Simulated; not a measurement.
Level of theory: DFT PBE, scalar-relativistic, plane waves, PAW. Settings: cutoff 420 eV, Γ-centred meshes spaced at most about 0.3 Å⁻¹, and about 0.25 Å⁻¹ or finer for metals (2π included), Gaussian smearing. Collinear spin in cells that started with moments and kept them past the coarse steps, no spin elsewhere.

These are static total energies at zero pressure. All come from trial cells, and lower structures may exist.

Problem. Which of these relaxed structures of La2NbO3 is the lowest in energy?
A. Space group P6/mmm (No. 191), hexagonal, a = 6.440 Å, c = 3.252 Å. La has 6 O at 2.47 Å, 2 La at 3.25 Å, 3 La at 3.72 Å and 3 Nb at 3.72 Å; around Nb lie 2 Nb at 3.25 Å, 12 O at 3.61 Å and 6 La at 3.72 Å; O is surrounded by 4 La at 2.47 Å, 6 O at 3.22–3.25 Å and 4 Nb at 3.61 Å.
B. Space group P-4m2 (No. 115), tetragonal, a = 3.282 Å, c = 9.372 Å. Around La lie 4 O at 2.42 Å, 1 O at 2.56 Å, 4 La at 3.28 Å, 2 Nb at 3.48 Å and 2 O at 3.48 Å; Nb is surrounded by 4 O at 2.32 Å, 4 Nb at 3.28 Å and 4 La at 3.48 Å; O on a site of symmetry -4m2 is surrounded by 4 Nb at 2.32 Å; O on a site of symmetry 2mm has 4 La at 2.42 Å and 1 La at 2.56 Å.
C. Space group R-3m (No. 166), trigonal, a = 5.707 Å, c = 10.155 Å. La has 3 O at 2.32 Å, 4 Nb at 3.30–3.33 Å, 4 La at 3.30–3.49 Å and 6 O at 3.34 Å; Nb has 6 O at 2.36 Å and 8 La at 3.30–3.33 Å; O is surrounded by 2 La at 2.32 Å and 2 Nb at 2.36 Å.

Solution. B. It has space group P-4m2 (No. 115); the next, C, with space group R-3m (No. 166), lies 256 meV/atom higher. Largest moments: B no spin, C no spin, A 2.8 μB. Counting O atoms around La and Nb (those within 1.25 times the shortest such distance or 1.15 times the sum of covalent radii), the lowest has La 5, Nb 4 and the next has La 3, Nb 6.

In P-4m2, R-3m an odd number of electrons in the primitive cell allows no gap without spin; a larger cell or a magnetic state could open one. A magnetic state wasn't ruled out in cells without spin, among them P-4m2, R-3m. Another magnetic order may lie lower. Cells relaxed within their symmetry can be saddle points. Some structure types and database cells were kept out of the candidates from the start, so a known form may be missing.

Run times: 3 of the runs behind this (PBE cell relaxation; inputs of 6 atoms) took 1.9 to 4 min of wall time each, on one thread of Arm Neoverse V2. Launch command: `dft run input.yaml --threads 1 --pin off --max-ram 2560MiB --backend cpu --events-out ev --progress --plain --runs-dir out`. The hosts were shared, so the times are rough. The program was a development build.
